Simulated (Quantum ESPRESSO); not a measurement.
# NaF (Villiaumite): modes at Γ and the response to a field, part 3 of 4

Aim: the zone-centre modes of NaF (Villiaumite).

Quantum ESPRESSO 7.5; DFT LDA, scalar-relativistic, plane waves, GBRV ultrasoft pseudopotentials.

So far. Step 6 (Zone-centre analysis): The rule also moves an optical mode by 0.4 cm⁻¹. Step 7 (Modes along a direction of q (1 0 0)): The field moves one mode, from 278 to 428 cm⁻¹; the others stay.

## (9) Zone-centre response, volume × 0.94

It starts from a fresh copy of the ground state of step 8.

File ph.in:

```
phonons
&INPUTPH
  prefix = 'x'
  outdir = './tmp'
  fildyn = 's.dyn'
  tr2_ph = 1.0d-18
  epsil  = .true.
/
0.000000000000 0.000000000000 0.000000000000
```

The run is started by

```
$ OMP_NUM_THREADS=1 mpirun -n 4 ph.x -nk 4 -in ph.in > ph.out
```

Log:

```text
[banners, grids, parts of the stress and lines that vanish by symmetry left out]
[banner, memory and clock lines left out]
Program PHONON v.7.5

     ./tmp/x.save/

     IMPORTANT: XC functional enforced from input :
     Exchange-correlation= PZ
                           (   1   1   0   0   0   0   0)
     Any further DFT definition will be discarded
     Please, verify this is what you really want

     G-vector sticks info

     Reading collected, re-writing distributed wavefunctions in ./tmp/

     Number and degeneracy of irreps per q-point
       N         xq(1)         xq(2)         xq(3)   N irreps
       1   0.000000000   0.000000000   0.000000000       2
        3   3

     Calculation of q =    0.0000000   0.0000000   0.0000000

     phonons

     bravais-lattice index     =            2
     lattice parameter (alat)  =       8.3725  a.u.
     unit-cell volume          =     146.7246 (a.u.)^3
     number of atoms/cell      =            2
     number of atomic types    =            2
     kinetic-energy cut-off    =      55.0000  Ry
     charge density cut-off    =     440.0000  Ry
     convergence threshold     =      1.0E-18
     beta                      =       0.7000
     number of iterations used =            4
     Exchange-correlation= PZ
                           (   1   1   0   0   0   0   0)

     celldm(1)=    8.37248  celldm(2)=    0.00000  celldm(3)=    0.00000
     celldm(4)=    0.00000  celldm(5)=    0.00000  celldm(6)=    0.00000

     crystal axes: (cart. coord. in units of alat)
               a(1) = ( -0.5000  0.0000  0.5000 )
               a(2) = (  0.0000  0.5000  0.5000 )
               a(3) = ( -0.5000  0.5000  0.0000 )

     reciprocal axes: (cart. coord. in units 2 pi/alat)
               b(1) = ( -1.0000 -1.0000  1.0000 )
               b(2) = (  1.0000  1.0000  1.0000 )
               b(3) = ( -1.0000  1.0000 -1.0000 )

     Atoms inside the unit cell:

     Cartesian axes

     site n.  atom      mass           positions (alat units)
        1  Na     22.9898   tau(    1) = (    0.00000    0.00000    0.00000  )
        2  F      18.9984   tau(    2) = (   -0.50000    0.50000    0.50000  )

     Computing dynamical matrix for
                    q = (   0.0000000   0.0000000   0.0000000 )

     49 Sym.Ops. (with q -> -q+G )

     G cutoff =  781.2708  (  22995 G-vectors)     FFT grid: ( 40, 40, 40)
     G cutoff =  390.6354  (   7991 G-vectors)  smooth grid: ( 27, 27, 27)
     number of k points=    29
                       cart. coord. in units 2pi/alat
        k(    1) = (   0.0000000   0.0000000   0.0000000), wk =   0.0039062
        k(    2) = (  -0.1250000   0.1250000  -0.1250000), wk =   0.0312500
        k(    3) = (  -0.2500000   0.2500000  -0.2500000), wk =   0.0312500
        [... further k-points left out ...]

     PseudoPot. # 1 for Na read from file:
     ./pseudo/Na.upf
     Pseudo is Ultrasoft, Zval =  9.0
     Using radial grid of  819 points,  5 beta functions with:
                l(1) =   0
                l(2) =   0
                l(3) =   1
                l(4) =   1
                l(5) =   2
     Q(r) pseudized with  8 coefficients,  rinner =    1.250   1.250   1.250
                                                       1.250   1.250

     PseudoPot. # 2 for F  read from file:
     ./pseudo/F.upf
     Pseudo is Ultrasoft, Zval =  7.0
     Using radial grid of  799 points,  4 beta functions with:
                l(1) =   0
                l(2) =   0
                l(3) =   1
                l(4) =   1
     Q(r) pseudized with  8 coefficients,  rinner =    0.950   0.950   0.950

     Mode symmetry, O_h (m-3m)  point group:

     Electric field:
     Dielectric constant
     Born effective charges as d Force / d E

     Atomic displacements:
     There are    2 irreducible representations

     Representation     1      3 modes -  To be done

     Representation     2      3 modes -  To be done

     Alpha used in Ewald sum =   2.8000

     Electric Fields Calculation

      iter #   1   av.it.:   5.0
      thresh= 1.000E-02 alpha_mix =  0.700 |ddv_scf|^2 =  2.736E-09

      iter #   2   av.it.:  10.2
      thresh= 5.231E-06 alpha_mix =  0.700 |ddv_scf|^2 =  6.282E-11

      iter #   3   av.it.:  10.0
      thresh= 7.926E-07 alpha_mix =  0.700 |ddv_scf|^2 =  2.027E-12

      iter #   4   av.it.:   9.8
      thresh= 1.424E-07 alpha_mix =  0.700 |ddv_scf|^2 =  1.616E-14

      iter #   5   av.it.:  10.3
      thresh= 1.271E-08 alpha_mix =  0.700 |ddv_scf|^2 =  1.015E-17

      iter #   6   av.it.:  10.5
      thresh= 3.185E-10 alpha_mix =  0.700 |ddv_scf|^2 =  1.531E-19

     End of electric fields calculation

          Dielectric constant in cartesian axis

          (       1.940674546      -0.000000000      -0.000000000 )
          (      -0.000000000       1.940674546       0.000000000 )
          (      -0.000000000       0.000000000       1.940674546 )

          Effective charges (d Force / dE) in cartesian axis without acoustic sum rule applied (asr)

           atom    1  Na    Mean Z*:        0.99085
      Ex  (        0.99085       -0.00000       -0.00000 )
      Ey  (        0.00000        0.99085       -0.00000 )
      Ez  (       -0.00000       -0.00000        0.99085 )
           atom    2  F     Mean Z*:       -0.98567
      Ex  (       -0.98567       -0.00000        0.00000 )
      Ey  (       -0.00000       -0.98567       -0.00000 )
      Ez  (        0.00000       -0.00000       -0.98567 )

          Effective charges Sum: Mean:        0.00518
              0.00518       -0.00000        0.00000
             -0.00000        0.00518       -0.00000
              0.00000       -0.00000        0.00518

          Effective charges (d Force / dE) in cartesian axis with asr applied:
           atom    1  Na    Mean Z*:        0.98826
      E*x (        0.98826        0.00000       -0.00000 )
      E*y (        0.00000        0.98826        0.00000 )
      E*z (       -0.00000        0.00000        0.98826 )
           atom    2  F     Mean Z*:       -0.98826
      E*x (       -0.98826       -0.00000        0.00000 )
      E*y (       -0.00000       -0.98826       -0.00000 )
      E*z (        0.00000       -0.00000       -0.98826 )

     Representation #   1 modes #   1   2   3

     Self-consistent Calculation

      iter #   1   av.it.:   5.9
      thresh= 1.000E-02 alpha_mix =  0.700 |ddv_scf|^2 =  1.188E-06

      iter #   2   av.it.:  10.3
      thresh= 1.090E-04 alpha_mix =  0.700 |ddv_scf|^2 =  1.502E-09

      iter #   3   av.it.:  10.6
      thresh= 3.876E-06 alpha_mix =  0.700 |ddv_scf|^2 =  7.326E-12

      iter #   4   av.it.:  10.3
      thresh= 2.707E-07 alpha_mix =  0.700 |ddv_scf|^2 =  1.333E-13

      iter #   5   av.it.:  10.1
      thresh= 3.651E-08 alpha_mix =  0.700 |ddv_scf|^2 =  7.561E-17

      iter #   6   av.it.:  11.1
      thresh= 8.695E-10 alpha_mix =  0.700 |ddv_scf|^2 =  2.539E-18

      iter #   7   av.it.:  11.3
      thresh= 1.593E-10 alpha_mix =  0.700 |ddv_scf|^2 =  1.393E-20

     End of self-consistent calculation

     Convergence has been achieved

     Representation #   2 modes #   4   5   6

     Self-consistent Calculation

      iter #   1   av.it.:   6.4
      thresh= 1.000E-02 alpha_mix =  0.700 |ddv_scf|^2 =  2.148E-06

      iter #   2   av.it.:  10.6
      thresh= 1.465E-04 alpha_mix =  0.700 |ddv_scf|^2 =  3.480E-08

      iter #   3   av.it.:  10.7
      thresh= 1.865E-05 alpha_mix =  0.700 |ddv_scf|^2 =  4.341E-11

      iter #   4   av.it.:  11.2
      thresh= 6.589E-07 alpha_mix =  0.700 |ddv_scf|^2 =  8.347E-13

      iter #   5   av.it.:  11.1
      thresh= 9.136E-08 alpha_mix =  0.700 |ddv_scf|^2 =  7.676E-15

      iter #   6   av.it.:  10.3
      thresh= 8.762E-09 alpha_mix =  0.700 |ddv_scf|^2 =  1.939E-17

      iter #   7   av.it.:  10.9
      thresh= 4.403E-10 alpha_mix =  0.700 |ddv_scf|^2 =  7.988E-19

     End of self-consistent calculation

     Convergence has been achieved

     Number of q in the star =    1
     List of q in the star:
          1   0.000000000   0.000000000   0.000000000

          Dielectric constant in cartesian axis

          (       1.940674546      -0.000000000      -0.000000000 )
          (      -0.000000000       1.940674546       0.000000000 )
          (      -0.000000000       0.000000000       1.940674546 )

          Effective charges (d Force / dE) in cartesian axis without acoustic sum rule applied (asr)

           atom    1  Na    Mean Z*:        0.99085
      Ex  (        0.99085       -0.00000       -0.00000 )
      Ey  (        0.00000        0.99085       -0.00000 )
      Ez  (       -0.00000       -0.00000        0.99085 )
           atom    2  F     Mean Z*:       -0.98567
      Ex  (       -0.98567       -0.00000        0.00000 )
      Ey  (       -0.00000       -0.98567       -0.00000 )
      Ez  (        0.00000       -0.00000       -0.98567 )

          Effective charges Sum: Mean:        0.00518
              0.00518       -0.00000        0.00000
             -0.00000        0.00518       -0.00000
              0.00000       -0.00000        0.00518

          Effective charges (d Force / dE) in cartesian axis with asr applied:
           atom    1  Na    Mean Z*:        0.98826
      E*x (        0.98826        0.00000       -0.00000 )
      E*y (        0.00000        0.98826        0.00000 )
      E*z (       -0.00000        0.00000        0.98826 )
           atom    2  F     Mean Z*:       -0.98826
      E*x (       -0.98826       -0.00000        0.00000 )
      E*y (       -0.00000       -0.98826       -0.00000 )
      E*z (        0.00000       -0.00000       -0.98826 )

     Diagonalizing the dynamical matrix

     q = (    0.000000000   0.000000000   0.000000000 )

 **************************************************************************
     freq (    1) =      -0.281827 [THz] =      -9.400731 [cm-1]
     freq (    2) =      -0.281827 [THz] =      -9.400731 [cm-1]
     freq (    3) =      -0.281827 [THz] =      -9.400731 [cm-1]
     freq (    4) =       9.553933 [THz] =     318.684886 [cm-1]
     freq (    5) =       9.553933 [THz] =     318.684886 [cm-1]
     freq (    6) =       9.553933 [THz] =     318.684886 [cm-1]
 **************************************************************************

     Mode symmetry, O_h (m-3m)  point group:

     freq (   1-   3) =         -9.4  [cm-1]   --> T_1u G_15  G_4- I
     freq (   4-   6) =        318.7  [cm-1]   --> T_1u G_15  G_4- I
```

Run time: 33 s. Hardware: 4 MPI ranks of Arm Neoverse V1, shared host.

This step gave:

| Property | Result |
| --- | --- |
| miss of the charge sum rule | 0.005180 e |
| largest acoustic frequency at the zone centre before the sum rule | -9.4 cm⁻¹ |
| highest optical zone-centre mode (no LO-TO term) | 318.7 cm⁻¹ |
| lowest optical zone-centre mode | 318.7 cm⁻¹ |
| mean high-frequency dielectric constant | 1.941 |
| largest Born charge in size (third of the trace) | 0.9908 e |

Born charge (rows field, columns displacement), before the sum rule (e), principal values of the symmetric part by kind of site:

| atom | atoms with these values | low | middle | high | mean |
| --- | --- | --- | --- | --- | --- |
| Na1 | 1 | 0.9908 | 0.9908 | 0.9908 | 0.9908 |
| F2 | 1 | -0.9857 | -0.9857 | -0.9857 | -0.9857 |

In full for F2:

```
-0.9857  0.0000  0.0000
 0.0000 -0.9857  0.0000
 0.0000  0.0000 -0.9857
```

High-frequency dielectric tensor:

```
1.94 0.00 0.00
0.00 1.94 0.00
0.00 0.00 1.94
```

The highest optical mode without the LO-TO term lies at 318.7 cm⁻¹.

## (10) Ground state, volume × 0.97

File scf.in:

```
&CONTROL
  calculation = 'scf'
  prefix      = 'x'
  outdir      = './tmp'
  pseudo_dir  = './pseudo'
  tprnfor     = .true.
  tstress     = .true.
/
&SYSTEM
  ibrav       = 2
  celldm(1)   = 8.46062207
  nat         = 2
  ntyp        = 2
  ecutwfc     = 55.0
  ecutrho     = 440.0
  occupations = 'fixed'
  nbnd        = 10
/
&ELECTRONS
  conv_thr         = 1.0d-12
  mixing_beta      = 0.7
  electron_maxstep = 100
/
ATOMIC_SPECIES
 Na     22.9898  Na.upf
 F      18.9984  F.upf
ATOMIC_POSITIONS crystal
 Na     0.000000000   0.000000000   0.000000000
 F      0.500000000   0.500000000   0.500000000
K_POINTS automatic
 8 8 8 0 0 0
```

The run is started by

```
$ OMP_NUM_THREADS=1 mpirun -n 4 pw.x -nk 4 -in scf.in > scf.out
```

Log:

```text
[banners, grids, parts of the stress and lines that vanish by symmetry left out]
[banner, memory and clock lines left out]
Program PWSCF v.7.5

[...]
kinetic-energy cutoff     =      55.0000  Ry
     charge density cutoff     =     440.0000  Ry
     scf convergence threshold =      1.0E-12
[...]
Exchange-correlation=  SLA  PZ   NOGX NOGC
                           (   1   1   0   0   0   0   0)
[...]
48 Sym. Ops., with inversion, found
[...]
number of k points=    29
[...]
End of self-consistent calculation
[...]
highest occupied, lowest unoccupied level (ev):     1.1550    7.6731
!    total energy              =    -143.93133232 Ry
[...]
convergence has been achieved in  12 iterations
[...]
atom    1 type  1   force =     0.00000000    0.00000000    0.00000000
     atom    2 type  2   force =    -0.00000000   -0.00000000    0.00000000
     Total force =     0.000000     Total SCF correction =     0.000000
[...]
total   stress  (Ry/bohr**3)                   (kbar)     P=       20.56
[...]
XML data file, charge density, pseudopotentials, collected wavefunctions
```

Run time: 2.9 s. Hardware: 4 MPI ranks.

Numbers from this step:

* volume per atom: 11.22 Å³
* pressure: 2.056 GPa
* gap on the k-mesh: 6.518 eV

## (11) Linear response at Γ, volume × 0.97

It starts from a fresh copy of the ground state of step 10.

ph.in is that of step 9.

The run is started by

```
$ OMP_NUM_THREADS=1 mpirun -n 4 ph.x -nk 4 -in ph.in > ph.out
```

Log:

```text
[banners, grids, parts of the stress and lines that vanish by symmetry left out]
[banner, memory and clock lines left out]
Program PHONON v.7.5

[...]
Exchange-correlation= PZ
                           (   1   1   0   0   0   0   0)
[...]
kinetic-energy cut-off    =      55.0000  Ry
     charge density cut-off    =     440.0000  Ry
     convergence threshold     =      1.0E-18
[...]
Exchange-correlation= PZ
                           (   1   1   0   0   0   0   0)
[...]
q = (   0.0000000   0.0000000   0.0000000 )
     49 Sym.Ops. (with q -> -q+G )
     G cutoff =  797.8064  (  23505 G-vectors)     FFT grid: ( 40, 40, 40)
     G cutoff =  398.9032  (   8363 G-vectors)  smooth grid: ( 30, 30, 30)
     number of k points=    29
[...]
Mode symmetry, O_h (m-3m)  point group:
[...]
Dielectric constant
[...]
End of electric fields calculation
          Dielectric constant in cartesian axis
[...]
Ey  (        0.00000        0.99608       -0.00000 )
      Ez  (        0.00000       -0.00000        0.99608 )
           atom    2  F     Mean Z*:       -0.99100
      Ex  (       -0.99100        0.00000       -0.00000 )
      Ey  (        0.00000       -0.99100        0.00000 )
      Ez  (       -0.00000        0.00000       -0.99100 )
          Effective charges Sum: Mean:        0.00508
[...]
Effective charges (d Force / dE) in cartesian axis with asr applied:
           atom    1  Na    Mean Z*:        0.99354
[...]
atom    2  F     Mean Z*:       -0.99354
[...]
q = (    0.000000000   0.000000000   0.000000000 )
[...]
freq (    1) =      -0.369357 [THz] =     -12.320435 [cm-1]
     freq (    2) =      -0.369357 [THz] =     -12.320435 [cm-1]
     freq (    3) =      -0.369357 [THz] =     -12.320435 [cm-1]
     freq (    4) =       8.916214 [THz] =     297.412896 [cm-1]
     freq (    5) =       8.916214 [THz] =     297.412896 [cm-1]
     freq (    6) =       8.916214 [THz] =     297.412896 [cm-1]
[...]
Mode symmetry, O_h (m-3m)  point group:
     freq (   1-   3) =        -12.3  [cm-1]   --> T_1u G_15  G_4- I
     freq (   4-   6) =        297.4  [cm-1]   --> T_1u G_15  G_4- I
```

It took 33 s on 4 MPI ranks.

Read from the output:

| Quantity | Value |
| --- | --- |
| miss of the charge sum rule | 0.005080 e |
| largest acoustic frequency at the zone centre before the sum rule | -12.32 cm⁻¹ |
| highest optical zone-centre mode (no LO-TO term) | 297.4 cm⁻¹ |
| lowest optical zone-centre mode | 297.4 cm⁻¹ |
| mean high-frequency dielectric constant | 1.934 |
| largest Born charge in size (third of the trace) | 0.9961 e |

Born charge (rows field, columns displacement), before the sum rule (e), principal values of the symmetric part by kind of site:

| atom | atoms with these values | low | middle | high | mean |
| --- | --- | --- | --- | --- | --- |
| Na1 | 1 | 0.9961 | 0.9961 | 0.9961 | 0.9961 |
| F2 | 1 | -0.9910 | -0.9910 | -0.9910 | -0.9910 |

In full for Na1:

```
0.9961 0.0000 0.0000
0.0000 0.9961 0.0000
0.0000 0.0000 0.9961
```

The highest optical mode without the LO-TO term lies at 297.4 cm⁻¹, -21.3 from the run before.

## (12) Ground state, volume × 1.03

Changes to scf.in since step 10:

```diff
@@ -10,3 +10,3 @@
   ibrav       = 2
-  celldm(1)   = 8.46062207
+  celldm(1)   = 8.63158979
   nat         = 2
```

The run is started by

```
$ OMP_NUM_THREADS=1 mpirun -n 4 pw.x -nk 4 -in scf.in > scf.out
```

Log:

```text
[banners, grids, parts of the stress and lines that vanish by symmetry left out]
[banner, memory and clock lines left out]
Program PWSCF v.7.5

[...]
kinetic-energy cutoff     =      55.0000  Ry
     charge density cutoff     =     440.0000  Ry
     scf convergence threshold =      1.0E-12
[...]
Exchange-correlation=  SLA  PZ   NOGX NOGC
                           (   1   1   0   0   0   0   0)
[...]
48 Sym. Ops., with inversion, found
[...]
number of k points=    29
[...]
End of self-consistent calculation
[...]
highest occupied, lowest unoccupied level (ev):     0.6756    6.8488
!    total energy              =    -143.93141656 Ry
[...]
convergence has been achieved in  12 iterations
[...]
atom    1 type  1   force =     0.00000000    0.00000000   -0.00000000
     atom    2 type  2   force =    -0.00000000   -0.00000000    0.00000000
     Total force =     0.000000     Total SCF correction =     0.000000
[...]
total   stress  (Ry/bohr**3)                   (kbar)     P=      -16.51
[...]
XML data file, charge density, pseudopotentials, collected wavefunctions
```

Wall time 3 s (4 MPI ranks); 12 s of CPU time.

Numbers from this step:

| Property | Result |
| --- | --- |
| volume per atom | 11.91 Å³ |
| pressure | -1.651 GPa |
| gap on the k-mesh | 6.173 eV |

## (13) Linear response at Γ, volume × 1.03

It starts from a fresh copy of the ground state of step 12.

ph.in is that of step 11.

The run is started by

```
$ OMP_NUM_THREADS=1 mpirun -n 4 ph.x -nk 4 -in ph.in > ph.out
```

Log:

```text
[banners, grids, parts of the stress and lines that vanish by symmetry left out]
[banner, memory and clock lines left out]
Program PHONON v.7.5

[...]
Exchange-correlation= PZ
                           (   1   1   0   0   0   0   0)
[...]
kinetic-energy cut-off    =      55.0000  Ry
     charge density cut-off    =     440.0000  Ry
     convergence threshold     =      1.0E-18
[...]
Exchange-correlation= PZ
                           (   1   1   0   0   0   0   0)
[...]
q = (   0.0000000   0.0000000   0.0000000 )
     49 Sym.Ops. (with q -> -q+G )
     G cutoff =  830.3755  (  25101 G-vectors)     FFT grid: ( 45, 45, 45)
     G cutoff =  415.1877  (   8801 G-vectors)  smooth grid: ( 30, 30, 30)
     number of k points=    29
[...]
Mode symmetry, O_h (m-3m)  point group:
[...]
Dielectric constant
[...]
End of electric fields calculation
          Dielectric constant in cartesian axis
[...]
Ey  (        0.00000        1.00591       -0.00000 )
      Ez  (        0.00000       -0.00000        1.00591 )
           atom    2  F     Mean Z*:       -1.00094
      Ex  (       -1.00094        0.00000       -0.00000 )
      Ey  (        0.00000       -1.00094        0.00000 )
      Ez  (        0.00000        0.00000       -1.00094 )
          Effective charges Sum: Mean:        0.00496
[...]
Effective charges (d Force / dE) in cartesian axis with asr applied:
           atom    1  Na    Mean Z*:        1.00343
[...]
atom    2  F     Mean Z*:       -1.00343
[...]
q = (    0.000000000   0.000000000   0.000000000 )
[...]
freq (    1) =      -0.398064 [THz] =     -13.277970 [cm-1]
     freq (    2) =      -0.398064 [THz] =     -13.277970 [cm-1]
     freq (    3) =      -0.398064 [THz] =     -13.277970 [cm-1]
     freq (    4) =       7.745521 [THz] =     258.362769 [cm-1]
     freq (    5) =       7.745521 [THz] =     258.362769 [cm-1]
     freq (    6) =       7.745521 [THz] =     258.362769 [cm-1]
[...]
Mode symmetry, O_h (m-3m)  point group:
     freq (   1-   3) =        -13.3  [cm-1]   --> T_1u G_15  G_4- I
     freq (   4-   6) =        258.4  [cm-1]   --> T_1u G_15  G_4- I
```

It took 38 s on 4 MPI ranks.

Numbers from this step:

```yaml
miss_of_the_charge_sum_rule: 0.004970 e
largest_acoustic_frequency_at_the_zone_centre_before_the_sum_rule: -13.28 cm⁻¹
highest_optical_zone_centre_mode_no_lo_to_term: 258.4 cm⁻¹
lowest_optical_zone_centre_mode: 258.4 cm⁻¹
mean_high_frequency_dielectric_constant: 1.920
largest_born_charge_in_size_third_of_the_trace: 1.006 e
```

Born charge (rows field, columns displacement), before the sum rule (e), principal values of the symmetric part by kind of site:

| atom | atoms with these values | low | middle | high | mean |
| --- | --- | --- | --- | --- | --- |
| Na1 | 1 | 1.01 | 1.01 | 1.01 | 1.01 |
| F2 | 1 | -1.00 | -1.00 | -1.00 | -1.00 |

In full for F2:

```
-1.00  0.00  0.00
 0.00 -1.00  0.00
 0.00  0.00 -1.00
```

The highest optical mode without the LO-TO term lies at 258.4 cm⁻¹, -39.1 from the run before.

(Part 3 of 4 ends here.)

[Host names and launcher messages were left out of these logs when they were recorded.]

[Logs are printed without paths, hosts, clocks, repeated set-up lines and the standing remarks that a program may print on its own settings, such as how far it seeks lower states.]

[Hosts, paths, dates, database ids (printed as entryN), source tags and the programs' standing remarks are cut or masked in the printed files.]
